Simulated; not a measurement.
**Calculated with an electronic-structure code: MoS$_{2}$, settings compared**

Launch command:

```bash
dft run input.yaml --threads 1 --pin off --max-ram 2560MiB --backend cpu --events-out ev --progress --plain --runs-dir out
```

The input file (plane waves):

```yaml
crystal:
  lattice:
    - [1.604959, 2.779869, 0.0]
    - [-1.604959, 2.779869, 0.0]
    - [0.0, 0.0, 12.617601]
  atoms:
    - { symbol: Mo, position: [0.33333, 0.33334, 0.25] }
    - { symbol: Mo, position: [0.66667, 0.66666, 0.75] }
    - { symbol: S, position: [0.33333, 0.33334, 0.62] }
    - { symbol: S, position: [0.66667, 0.66666, 0.12] }
    - { symbol: S, position: [0.33333, 0.33334, 0.88] }
    - { symbol: S, position: [0.66667, 0.66666, 0.38] }
  symmetry: { tolerance: 0.0003 }
kpoints:
  mp_grid: { grid: [6, 6, 2], shift: [0, 0, 0] }
magnetization:
  spin_polarized: false
scf:
  occupations: { method: fermi_dirac, width: 0.0155 }
hamiltonian:
  pseudopotentials: { kind: paw }
  xc: r2scan
basis:
  ecutwfc: 500
output:
  forces: true
  stress: true
  eigenvalues: true
relax:
  max_steps: 40
  cell: {}
```

Origin of the cell: a known structure type with other elements, at an estimated volume, so it need not be a known compound.

Output of this run (shortened):

```
Warning: the atoms were moved onto the symmetric positions of the space group found under crystal.symmetry.tolerance 3.0e-4 (fractional; no operation is sought that the atoms, as they stand i […]
Pseudopotentials: kind: paw
Pseudopotential: Mo, paw, valence charge 14, recommended cutoff 500 eV (meta_gga), Mo.paw
Pseudopotential: S, paw, valence charge 6, recommended cutoff 500 eV (meta_gga), S.paw
Functional definition: r2SCAN
  exchange = r2scan_x(k0 = k0, k1 = k1, a1 = a1)
  correlation = r2scan_c
Crystal: 6 atoms, lattice volume = 112.589 Å³
Basis set: ecut = 500 eV, 2837 PW (Γ), exchange–correlation on 96×96×384 points (64 copies of the dense FFT grid, shifted against one another)
Bands: 32, of which v1, the nominal top of the filled ones, is band 26 counted from 1 (25 counted from 0)
Symmetry: 24 space group operations
[… 8 lines left out …]
Initial density: superposition of atomic densities (neutral atoms: chi_scale 0, normalization atom), corrected by the library's trained network
Functional: x = r2scan, c = r2scan; τ floored in thin density (d = 2e-4 eV/Å³)
SCF iter   1: F=—  HF=-13563.884718 eV  Δρ=1.13e-2  dr2=2.43e-1  dr2_τ=9.80e-2
SCF iter   2: F=—  HF=-13563.950580 eV  Δρ=5.42e-3  dr2=2.26e-2  dr2_τ=1.09e-2  defer=19
SCF iter   3: F=—  HF=-13563.953360 eV  Δρ=3.24e-3  dr2=6.00e-3  dr2_τ=4.04e-4  defer=19
SCF iter   4: F=—  HF=-13563.956926 eV  Δρ=9.07e-4  dr2=5.55e-4  dr2_τ=2.67e-5  defer=19
SCF iter   5: F=—  HF=-13563.957208 eV  Δρ=1.23e-4  dr2=3.56e-5  dr2_τ=7.94e-7  defer=19
SCF iter   6: F=—  HF=-13563.957216 eV  Δρ=1.91e-5  dr2=7.71e-7  dr2_τ=1.69e-8  defer=19
SCF iter   7: F=-13563.957216 eV  HF=-13563.957216 eV  Δρ=3.36e-6  dr2=1.42e-8  dr2_τ=1.05e-9
relax step   1: F+E_penalty+E_count = -13563.957216 eV  Δ(F+E_penalty+E_count) = +0.000e0 eV  max|allowed force component| = 1.723e0 eV/Å  Δτ_max = 0.0000 Å  P = -9.102 GPa  Ω = 112.589 Å³  ( […]
relax step   2: F+E_penalty+E_count = -13564.023457 eV  Δ(F+E_penalty+E_count) = -6.624e-2 eV  max|allowed force component| = 1.614e0 eV/Å  Δτ_max = 0.1947 Å  P = +4.020 GPa  Ω = 116.079 Å³ […]
relax step   3: F+E_penalty+E_count = -13564.311957 eV  Δ(F+E_penalty+E_count) = -2.885e-1 eV  max|allowed force component| = 1.582e-1 eV/Å  Δτ_max = 0.1160 Å  P = +0.064 GPa  Ω = 110.283 Å³ […]
relax step   4: F+E_penalty+E_count = -13564.321534 eV  Δ(F+E_penalty+E_count) = -9.577e-3 eV  max|allowed force component| = 3.536e-2 eV/Å  Δτ_max = 0.0352 Å  P = -0.125 GPa  Ω = 112.871 Å³ […]
relax step   5: F+E_penalty+E_count = -13564.322269 eV  Δ(F+E_penalty+E_count) = -7.354e-4 eV  max|allowed force component| = 9.942e-3 eV/Å  Δτ_max = 0.0132 Å  P = +0.088 GPa  Ω = 113.648 Å³ […]
relax step   6: F+E_penalty+E_count = -13564.322267 eV  Δ(F+E_penalty+E_count) = +2.166e-6 eV  max|allowed force component| = 1.123e-3 eV/Å  Δτ_max = 0.0031 Å  P = +0.004 GPa  Ω = 113.939 Å³ […]
relax step   7: F+E_penalty+E_count = -13564.322599 eV  Δ(F+E_penalty+E_count) = -3.319e-4 eV  max|allowed force component| = 1.079e-3 eV/Å  Δτ_max = 0.0000 Å  P = +0.003 GPa  Ω = 113.939 Å³  stress off target by 1.74e-2 GPa […]
SCF 7 converged in 6 iterations: F = -13564.322599 eV  dr2 = 3.96e-11
basis re-selected at this cell: Δ(F+E_penalty+E_count) = -3.319e-4 eV, ΔP = -0.001 GPa vs the last step (what re-selecting the basis moved, of the pressure what is left beyond the Pulay corre […]
SCF converged after 6 iterations
Free energy (F): -13564.322599 eV
Harris-Foulkes:  -13564.322599 eV  (|F-HF|=2.18e-11)
Internal energy: -13564.322599 eV  (E = F + TS)
E sigma→0 (E₀):  -13564.322599 eV
Fermi energy:    10.253562 eV
--- Per-component energies (eV) ---
  E_band       = -401.288373
  E_kinetic    = 1308.391498
  E_local      = -4411.872908  (includes V_loc(G=0)·N_el)
  E_nonlocal   = 396.812773
  E_hartree    = 1726.725999
  E_xc         = -724.779254
  E_vxc        = -891.415594  (∫ρ·V_xc dr)
  E_paw        = -8871.608777  (= ΣΔE_a)
  E_vpaw       = -308.215062  (= ΣTr[D̂ρ^β])
  E_aug_tail   = 0.000021  (compensation charges beyond the density's cutoff)
  E_vtau       = 51.558871  (kinetic-family band-sum trace: ∫τ·v_τ [+ j·A + Jᵃ·Aᵃ] dr)
  E_ewald      = -2987.110475
  E_core_change = -0.881474  (= ΣΔE_core)
  E_smearing   = -0.000000  (= −TS)
  Σ components = -13564.322599   (vs F -13564.322599, Δ=0.00e0)
--- Forces (eV/Å), atoms counted from 1 ---
  atom   1  Mo     0.000000     0.000000     0.000000
  atom   2  Mo    -0.000000     0.000000    -0.000000
  atom   3  S     -0.000000    -0.000000    -0.001079
  atom   4  S     -0.000000     0.000000    -0.001079
  atom   5  S     -0.000000    -0.000000     0.001079
  atom   6  S      0.000000     0.000000     0.001079
  max |Σ_I F_I| component: 1.85e-17 eV/Å
--- Stress (GPa, compression-positive) ---
       -0.004558      -0.000000       0.000000
       -0.000000      -0.004558      -0.000000
        0.000000      -0.000000       0.017371
  P = ⅓ Tr σ = 0.0028 GPa (0.028 kbar)
--- Relaxed structure (6 steps of the walk, 6 accepted, 1 SCFs on fresh bases) ---
  F+E_penalty+E_count = -13564.322599 eV   max|allowed force component| = 1.079e-3 eV/Å   (the final SCF, on the basis selected at the relaxed cell)
  cell:  # Å, volume = 113.9392 Å³
    - [1.592138, 2.757664, 0.0]
    - [-1.592138, 2.757664, 0.0]
    - [0.0, 0.0, 12.975410]
  atoms:
    - { symbol: Mo, position: [0.333333, 0.333333, 0.250000] }
    - { symbol: Mo, position: [0.666667, 0.666667, 0.750000] }
    - { symbol: S, position: [0.333333, 0.333333, 0.630324] }
    - { symbol: S, position: [0.666667, 0.666667, 0.130324] }
    - { symbol: S, position: [0.333333, 0.333333, 0.869676] }
    - { symbol: S, position: [0.666667, 0.666667, 0.369676] }
```

The same input was run again with these changes:

1. `hamiltonian.xc` r2scan → pbe
2. `scf.occupations.width` 0.0155 → default; `scf.occupations.method` fermi_dirac → tetrahedron
3. `basis.ecutrho_ratio` default → 4; `scf.occupations.method` fermi_dirac → methfessel_paxton; `scf.occupations.width` 0.0155 → 0.3
4. `basis.ENCUT` default → 0.3; `scf.max_iter` default → 60

| run | end | SCF iterations | volume (Å³/atom) | max force component (eV/Å) | moment (μB) | ΔE(σ→0) (meV/atom) |
| --- | --- | --- | --- | --- | --- | --- |
| base | converged | 48 | 18.99 | 0.001 | – | 0 |
| 1 | converged | 72 | 21.40 | 0.001 | – | – |
| 2 | converged | 61 | 18.99 | 0.001 | – | 0.00 |
| 3 | converged | 48 | 18.99 | 0.001 | – | -0.02 |
| 4 | input refused | 0 | – | – | – | – |

Energies are compared only where functional, datasets, charge and starting cell are the same.

Caveats of the base run: the relaxation held the start's symmetry, so the end may be a saddle point.

Run 1: no dispersion correction, so spacings can come out too large where layers or molecules are weakly bound.
Run 2: forces and stress under tetrahedra may miss the slope of the energy.
Run 3: wide smearing.

The base run ran for 90 s on 1 thread of AMD EPYC 7R43 64-Core Processor (Zen 3), with other jobs on the host, peak memory 0.68 GiB, from the program's own first density.
